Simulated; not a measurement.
## Charge transition levels of C started on an Al site in wurtzite AlN

Supercell of 96 atoms (a = 9.341 Å, b = 10.787 Å, c = 9.967 Å, α = 90.00°, β = 90.00°, γ = 90.00°), the single k point (¼, ¼, ¼) without its symmetry partners, the program with PAW and plane waves, without spin–orbit coupling. Each charge state was relaxed with PBEsol; other functionals are single points on PBEsol atoms; where several starts ran, each row takes the lowest. The valence top and gap of the host come from its small cell on a dense mesh, with the band extrema sought between the mesh points, lined up by the mean potential. Energies hold the monopole and alignment terms (assumed dielectric constant 8.5) and put the Fermi level at the host's valence top.

PBEsol (host gap 4.09 eV):

| charge | energy less that of q = +1 (eV) | moment (μB) | nearest atoms to the placed atom or the middle of the vacant sites (Å) |
| --- | --- | --- | --- |
| +1 | 0.000 | 0 (no spin) | N 1.55, N 1.56, N 1.57, N 1.58 |
| 0 | 3.012 | 1.0 | N 1.47, N 1.48, N 1.48, Al 2.63 |
| −1 | 6.095 | 0 (no spin) | N 1.55, N 1.57, N 1.57, Al 2.22 |

Q: Where do the PBEsol transition levels lie? A level (q/q′) is [E(q′) − E(q)]/(q − q′).

A: Among the charges computed, from the valence top: (+1/0) at 3.01 eV; (0/−1) at 3.08 eV.

HSE06 (host gap 5.54 eV):

```csv
charge,energy less that of q = +1 (eV),moment (μB),nearest atoms to the placed atom or the middle of the vacant sites (Å)
+1,0.000,0 (no spin),"N 1.55, N 1.56, N 1.57, N 1.58"
0,3.703,1.0,"N 1.47, N 1.48, N 1.48, Al 2.63"
−1,7.702,0 (no spin),"N 1.55, N 1.57, N 1.57, Al 2.22"
```

Q: Where do the HSE06 transition levels lie? A level (q/q′) is [E(q′) − E(q)]/(q − q′).

A: Among the charges computed, from the valence top: (+1/0) at 3.70 eV; (0/−1) at 4.00 eV.

Q: By HSE06 the formation energies against the elements at the valence top are 4.30 eV (q = +1), 8.00 eV (q = 0), 11.99 eV (q = −1). Which of these states is stable with the Fermi level 1.39 eV above the valence top?

A: E(q) + q·E_F gives 5.69 eV (q = +1), 8.00 eV (q = 0), 10.60 eV (q = −1), so q = +1 (charges beyond the list could lie lower).

Wall times, where recorded: PBEsol single point (3 runs), 0.7 to 31 s each on 7 to 8 threads, plus one NVIDIA GB300 GPU for one of the runs; PBEsol relaxation (3 runs, 96 atoms), 8.5 to 39 s each on one NVIDIA GB300 GPU, with 8 threads; HSE06 single point (7 runs), 11 s to 5.6 min each on 2 to 8 threads, plus one NVIDIA GB300 GPU for 4 of the runs. They ran on 2 to 8 threads of Arm Neoverse V2 (where recorded), plus one NVIDIA GB300 GPU for 8 of the runs. The times give a sense of scale, and aren't a controlled comparison. Some machines were shared, and the program was a development build.
